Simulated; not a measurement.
## Na2CaMgP2O8: ²³Na nuclear quadrupole resonance

Cell: a COD entry whose atoms were relaxed with PBE, the cell held.

Space group P2_1/c (No. 14); a = 9.1200, b = 5.1980, c = 13.3700 Å, β = 90.78°.

| site | Wyckoff | site symmetry | x | y | z |
| --- | --- | --- | --- | --- | --- |
| Na1 | 4e | 1 | 0.5772 | 0.2853 | 0.3873 |
| Na5 | 4e | 1 | 0.0876 | 0.7824 | 0.4136 |
| Ca | 4e | 1 | 0.2230 | 0.3169 | 0.2484 |
| Mg | 4e | 1 | 0.2559 | 0.2601 | 0.5036 |
| P17 | 4e | 1 | 0.4122 | 0.7773 | 0.3739 |
| P21 | 4e | 1 | 0.9221 | 0.2715 | 0.3645 |
| O25 | 4e | 1 | 0.3923 | 0.6522 | 0.2707 |
| O29 | 4e | 1 | 0.9348 | 0.2004 | 0.2535 |
| O33 | 4e | 1 | 0.3326 | 0.0454 | 0.3795 |
| O37 | 4e | 1 | 0.8254 | 0.5135 | 0.3789 |
| O41 | 4e | 1 | 0.0783 | 0.3220 | 0.4089 |
| O45 | 4e | 1 | 0.5779 | 0.8158 | 0.3982 |
| O49 | 4e | 1 | 0.3441 | 0.5959 | 0.4527 |
| O53 | 4e | 1 | 0.8548 | 0.0381 | 0.4208 |

One atom of each set is listed.

Method: Kohn–Sham DFT, r2SCAN, plane waves and PAW, scalar-relativistic, 500 eV cutoff, Γ-centred 3×5×2 k-points, Fermi–Dirac smearing 0.02 eV.

²³Na: I = 3/2, Q = 104.0 mb (year-2017 value). Static lattice, zero field.

Task: At which frequencies do the ²³Na NQR lines lie?

Result: For I = 3/2 there is one line, ν = (|C_Q|/2)(1 + η²/3)^½.

```csv
site,atoms,V_zz (10²¹ V/m²),C_Q (MHz),η,line frequencies (MHz)
Na1,4,-1.77,-4.44,0.36,2.27
Na5,4,-0.93,-2.34,0.78,1.28
```

The largest force is 0.6 eV/Å, so the atoms aren't at the calculated equilibrium and relaxing them would move these values.

Cost: the run behind this (56 atoms in its input) took 79 s of wall time on 4 threads of AMD EPYC 7R43 (Zen 3), with a peak memory of 5.6 GiB. Command: `dft run input.yaml --threads 4 --pin off --max-ram 8192MiB --backend cpu --events-out ev --progress --plain --runs-dir out`. The host was shared, so the time is rough. The program was a development build.
